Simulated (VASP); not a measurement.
# Shielding tensors and field gradients of HfO2

Wanted: the shieldings and field gradients at the nuclei of HfO2. The cell is of the fluorite type, one of the forms listed for this formula, which need not be the common one. The start is a cell from a database of measured crystal structures.

Main program and level: VASP 6.6.1; PBE; plane waves and PAW (Hf_sv_GW, O), in the first sound run; inputs show where later runs differ.

**1. The structure**

It takes space group Fm-3m (No. 225, cubic). Conventional cell: a = 5.115 Å, b = 5.115 Å, c = 5.115 Å, α = 90.00°, β = 90.00°, γ = 90.00°. Nearest to Hf lie 8 O at 2.21 Å. Nearest to O lie 4 Hf at 2.21 Å. Farther neighbours and most contacts between anions are not listed.

**2. Ground state**

A ground-state run shows first whether the cell has a gap, which the next steps need; its size sets how fine their mesh has to be.

Input file INCAR:

```
SYSTEM = HfO2
PREC = Accurate
ENCUT = 520
EDIFF = 1E-07
NELM = 100
ISMEAR = 0
SIGMA = 0.01
LREAL = .FALSE.
ALGO = Normal
GGA = PE
NBANDS = 18
LASPH = .TRUE.
LORBIT = 11
LWAVE = .FALSE.
LCHARG = .FALSE.
KPAR = 2
```

Input file POSCAR:

```
HfO2
1.0
    0.0000000000      2.5575000000      2.5575000000
    2.5575000000      0.0000000000      2.5575000000
    2.5575000000      2.5575000000      0.0000000000
Hf O
1 2
Direct
    0.0000000000      0.0000000000      0.0000000000
    0.7500000000      0.7500000000      0.7500000000
    0.2500000000      0.2500000000      0.2500000000
```

Input file KPOINTS:

```
Automatic mesh
0
Gamma
8 8 8
0 0 0
```

The projector-augmented-wave data sets are Hf_sv_GW and O (PBE family, release 64).

Run with:

```sh
> mpirun -np 2 vasp_std
```

The program printed:

```text
[banner, memory and clock lines left out]
running    2 mpi-ranks, on    1 nodes
 distrk:  each k-point on    1 cores,    2 groups
 distr:  one band on    1 cores,    1 groups

 POSCAR found type information on POSCAR HfO
 POSCAR found :  2 types and       3 ions
 LDA part: xc-table for (Slater+PW92), standard interpolation
 POSCAR, INCAR and KPOINTS ok, starting setup
 FFT: planning ... GRIDC
 FFT: planning ... GRID_SOFT
 FFT: planning ... GRID
 WAVECAR not read
 entering main loop
       N       E                     dE             d eps       ncg     rms          rms(c)
DAV:   1     0.147089406441E+03    0.14709E+03   -0.14713E+04  1044   0.134E+03
DAV:   2    -0.336087102915E+02   -0.18070E+03   -0.17618E+03  1376   0.316E+02
DAV:   3    -0.402865359154E+02   -0.66778E+01   -0.66632E+01  1226   0.644E+01
DAV:   4    -0.403118529510E+02   -0.25317E-01   -0.25308E-01  1414   0.455E+00
DAV:   5    -0.403119519182E+02   -0.98967E-04   -0.98964E-04  1282   0.262E-01    0.570E+01
DAV:   6    -0.332013747942E+02    0.71106E+01   -0.26796E+01  1112   0.354E+01    0.541E+01
DAV:   7    -0.330239534707E+02    0.17742E+00   -0.77990E-01  1200   0.729E+00    0.587E+01
DAV:   8    -0.337323044974E+02   -0.70835E+00   -0.85839E-01  1134   0.849E+00    0.161E+02
DAV:   9    -0.329476287474E+02    0.78468E+00   -0.18586E+00  1078   0.127E+01    0.797E-01
DAV:  10    -0.329499608910E+02   -0.23321E-02   -0.19733E-02  1286   0.119E+00    0.642E+00
DAV:  11    -0.329501044044E+02   -0.14351E-03   -0.10077E-03  1200   0.261E-01    0.237E+00
DAV:  12    -0.329501223453E+02   -0.17941E-04   -0.19180E-04  1244   0.955E-02    0.750E-01
DAV:  13    -0.329501372469E+02   -0.14902E-04   -0.33047E-05  1108   0.361E-02    0.116E-01
DAV:  14    -0.329501374362E+02   -0.18925E-06   -0.83616E-06  1258   0.179E-02    0.383E-02
DAV:  15    -0.329501374539E+02   -0.17695E-07   -0.43544E-07  1184   0.478E-03
   1 F= -.32950137E+02 E0= -.32950137E+02  d E =0.000000E+00
```

It took 15 s on 2 MPI ranks of Intel Xeon Platinum 8259CL at 2.50GHz (Skylake/Cascade Lake), shared host; peak memory 0.31 GiB; 26 s of CPU time.

Lines that name or quote the potential files are left out of all logs, and their timing lines are given in words.

OUTCAR, selected parts (step 2):

```text
ion  position               nearest neighbor table
   1  0.000  0.000  0.000-   2 2.21   2 2.21   2 2.21   2 2.21   3 2.21   3 2.21   3 2.21   3 2.21

  LATTYP: Found a face centered cubic cell.
 ALAT       =     5.1150000000

 Subroutine GETGRP returns: Found 48 space group operations
 (whereof 48 operations were pure point group operations)

The static configuration has the point symmetry O_h .

 Found     29 irreducible k-points:

   k-points           NKPTS =     29   k-points in BZ     NKDIM =     29   number of bands    NBANDS=     18

   dimension x,y,z NGX =    28 NGY =   28 NGZ =   28
   dimension x,y,z NGXF=    56 NGYF=   56 NGZF=   56

   ENCUT  =  520.0 eV  38.22 Ry    6.18 a.u.   6.72  6.72  6.72*2*pi/ulx,y,z

   NELECT =      24.0000    total number of electrons

 k-points in reciprocal lattice and weights: Automatic mesh
   0.00000000  0.00000000  0.00000000       0.002
   0.12500000  0.00000000  0.00000000       0.016
   0.25000000  0.00000000  0.00000000       0.016
   0.37500000  0.00000000  0.00000000       0.016
   0.50000000  0.00000000  0.00000000       0.008
   0.12500000  0.12500000  0.00000000       0.012
   0.25000000  0.12500000  0.00000000       0.047
   0.37500000  0.12500000  0.00000000       0.047
   0.50000000  0.12500000  0.00000000       0.047
[...]
-0.37500000  0.50000000  0.12500000       0.023
  -0.25000000  0.50000000  0.25000000       0.012

 average (electrostatic) potential at core
       1 -84.5034       2 -67.1517       3 -67.1517

 E-fermi :   6.8828

 k-point     1 :       0.0000    0.0000    0.0000
  band No.  band energies     occupation
    ...
      8       1.4652      2.00000
      9       1.4652      2.00000
     10       6.0773      2.00000
     11       6.0773      2.00000
     12       6.0773      2.00000
     13      10.4804      0.00000
     14      10.4804      0.00000
     15      12.2714      0.00000
     16      16.7665      0.00000
     17      16.7665      0.00000
    ...

 k-point     2 :       0.1250    0.0000    0.0000
  band No.  band energies     occupation
    ...
      8       1.6118      2.00000
      9       1.8654      2.00000
     10       5.6177      2.00000
     11       5.8011      2.00000
     12       5.8011      2.00000
     13      10.7539      0.00000
     14      10.7539      0.00000
     15      12.8842      0.00000
     16      16.1065      0.00000
     17      16.5159      0.00000
    ...

 k-point     3 :       0.2500    0.0000    0.0000
  band No.  band energies     occupation
    ...
      8       1.9744      2.00000
      9       2.8000      2.00000
     10       4.7125      2.00000
     11       5.2919      2.00000
     12       5.2919      2.00000
     13      11.1644      0.00000
     14      11.1644      0.00000
     15      13.5398      0.00000
     16      15.6147      0.00000
     17      16.0619      0.00000
    ...

  Total       -0.7796225     -0.7796225     -0.7796225      0.0000000      0.0000000      0.0000000
  in kB      -37.3351599    -37.3351599    -37.3351599      0.0000000      0.0000000      0.0000000
  external PRESSURE =     -37.3351599 kB  Pullay stress =       0.0000000 kB

  energy-cutoff  :      520.00
  volume of cell :       33.46
      direct lattice vectors                 reciprocal lattice vectors
     0.000000000  2.557500000  2.557500000    -0.195503421  0.195503421  0.195503421
     2.557500000  0.000000000  2.557500000     0.195503421 -0.195503421  0.195503421
     2.557500000  2.557500000  0.000000000     0.195503421  0.195503421 -0.195503421

 POSITION                                       TOTAL-FORCE (eV/Angst)
 -----------------------------------------------------------------------------------
      0.00000      0.00000      0.00000         0.000000      0.000000     -0.000000
      3.83625      3.83625      3.83625        -0.000000     -0.000000     -0.000000
      1.27875      1.27875      1.27875         0.000000      0.000000      0.000000
 -----------------------------------------------------------------------------------
    total drift:                                0.000000      0.000000      0.000000

  FREE ENERGIE OF THE ION-ELECTRON SYSTEM (eV)
  ---------------------------------------------------
  free  energy   TOTEN  =       -32.9501374539 eV

  energy  without entropy=      -32.9501374539  energy(sigma->0) =      -32.95013745

 total charge
# of ion       s       p       d       f       tot
--------------------------------------------------
    1        3.618   6.036   1.081   0.115  10.849
    2        1.560   3.538   0.000   0.000   5.098
    3        1.560   3.538   0.000   0.000   5.098
--------------------------------------------------
tot          6.739  13.112   1.081   0.115  21.046

[... 3 further parts left out ...]
```

The gap is read on the k-mesh alone, so it is an upper bound where the band edges lie off the mesh.

This step gave:

| Item | Value |
| --- | --- |
| free energy (TOTEN) | -32.95 eV |
| Fermi energy | 6.883 eV |
| pressure | -3.734 GPa |
| gap on the k-mesh | 3.709 eV |
| least direct gap on the k-mesh | 3.709 eV |

The cell has a gap of 3.71 eV on this mesh and a pressure of -3.7 GPa, which holds the misfit of the given cell and coordinates with this functional, and any error of cutoff, mesh and data sets. Spin-orbit coupling is left out, which can shift or reorder these edges.

(Part 1 of 7 ends here.)

[Lines on the potential files, build, host, timing and source positions are cut from VASP's logs without a mark.]

[Logs are printed without paths, hosts, clocks, repeated set-up lines and the standing remarks that a program may print on its own settings, such as how far it seeks lower states.]

[Hosts, paths, dates, database ids (printed as entryN), source tags and the programs' standing remarks are cut or masked in the printed files.]
